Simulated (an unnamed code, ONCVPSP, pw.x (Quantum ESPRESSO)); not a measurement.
## What a changed setting does to a pw.x run (bcc N)

Potential: optimised norm-conserving Vanderbilt (ONCV), ONCVPSP 4.0.1.1 (patched build), PBE; core [He], reference 2s2 2p3; waves: 2s: rc 1.10 bohr, ncon 4, nbas 8, qcut 7.5 1/bohr, local; 2p: rc 2.60 bohr, ncon 4, nbas 7, qcut 5.5 1/bohr, 2 projectors, debl 1.5 Ha; d scattering state at 0.04 Ha: rc 2.50 bohr, ncon 4, nbas 8, qcut 3.9 1/bohr, 2 projectors, debl 3 Ha; local part: the s channel; core correction: none.

The reference run (k-mesh 18³, cutoffs 115/460 Ry, Fermi–Dirac 0.01 Ry, mixing_beta 0.4, conv_thr 1e-9, no spin) gives 1.09 GPa at 7.247 Å³/atom, where all-electron LAPW gives -0.09 GPa. This run, with its own iteration cap, changes electron_maxstep to 2, a wrong or extreme entry chosen on purpose.

```
&control
  calculation='scf', prefix='x', pseudo_dir='./', outdir='./tmp', tstress=.true., disk_io='none'
/
&system
  ibrav=0, nat=1, ntyp=1, ecutwfc=115, ecutrho=460, nbnd=9,
  occupations='smearing', smearing='fd', degauss=0.01
/
&electrons
  conv_thr=1e-09, mixing_beta=0.4, electron_maxstep=2
/
ATOMIC_SPECIES
N 1.0 N.UPF
CELL_PARAMETERS angstrom
  -1.21908154 1.21908154 1.21908154
  1.21908154 -1.21908154 1.21908154
  1.21908154 1.21908154 -1.21908154
ATOMIC_POSITIONS crystal
N 0.0000 0.0000 0.0000
K_POINTS automatic
18 18 18 0 0 0
```

```bash
pw.x < N.scf.in > N.scf.out
```

Q: How does the run end?

A: It does not reach self-consistency within its iteration cap.

```
Message from routine setup:
     using ibrav=0 with symmetry is DISCOURAGED, use correct ibrav instead
     lattice parameter (alat)  =       3.9902  a.u.
     unit-cell volume          =      48.9052 (a.u.)^3
     number of electrons       =         5.00
     number of Kohn-Sham states=            9
     kinetic-energy cutoff     =     115.0000  Ry
     charge density cutoff     =     460.0000  Ry
     scf convergence threshold =      1.0E-09
     Exchange-correlation= PBE
     number of k points=   195  Fermi-Dirac smearing, width (Ry)=  0.0100
     iteration #  1     ecut=   115.00 Ry     beta= 0.40
     total energy              =     -18.95914531 Ry
     estimated scf accuracy    <       0.00050846 Ry
     iteration #  2     ecut=   115.00 Ry     beta= 0.40
     total energy              =     -18.95926071 Ry
     estimated scf accuracy    <       0.00016193 Ry
     convergence NOT achieved after   2 iterations: stopping
     Message from routine punch:
     Nothing written, as per user request (disk_io='none')
```

The run took about 5.8 s on one core of a shared host (AMD EPYC 9R45 96-Core Processor, 96 threads, 376 GiB, load 39).

The version of Quantum ESPRESSO was 7.5.
